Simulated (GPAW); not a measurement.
TiO:

```
Ti O
1.0
     5.41668    0.00000    0.00000
     0.00000    2.70834    0.00000
     0.00000    0.00000    2.70834
Ti O
2 2
Direct
  0.00000 0.00000 0.00000
  0.50000 0.00000 0.00000
  0.25000 0.50000 0.50000
  0.75000 0.50000 0.50000
```

The cell comes from a database or a generator and needn't be the stable form of this composition.

Base run:

| Item | Value |
| --- | --- |
| Program | GPAW 26.7.0 |
| Functional | LDA |
| Potentials or basis | the program's PAW data sets (release 1.2.1) made for this functional |
| Cutoff | 600 eV |
| Basis | pw |
| k mesh | 4 × 7 × 7 |
| Occupations | gaussian, width 0.05 eV |
| Spin | collinear spin, antiferromagnetic start |
| Starting moments | [2.0, -2.0, 0.0, 0.0] μB |
| Hubbard terms | Ti d U = 2 eV |

Its results: band gap on the k mesh none (metal or under the smearing width); pressure -29.1 GPa; net moment -0.16 μB per cell; site moments Ti +0.20, -0.32; O -0.01 μB.

Task: The run is repeated on the same cell with these changes: hubbard terms from Ti d U = 2 eV to Ti d U = 6 eV. What comes out?

Result: Band gap on the k mesh 3.04 eV; pressure -0.4 GPa; net moment 0.00 μB per cell; site moments Ti +1.57, -1.57; O +0.00 μB.

Caveats: the cutoff is short for stress and forces, so pressures can be off by a GPa or more; the pressure on the cell as given is tens of GPa (some runs); an odd mesh through Γ misses points on the zone boundary, where band edges often lie (some runs).

Time and hardware: of two timed runs behind this (inputs of 4 atoms), the shorter took 33 s of wall time and the longer 34 s, on one thread of Intel Xeon 6975P-C (Granite Rapids). The hosts were shared, so the times are rough.
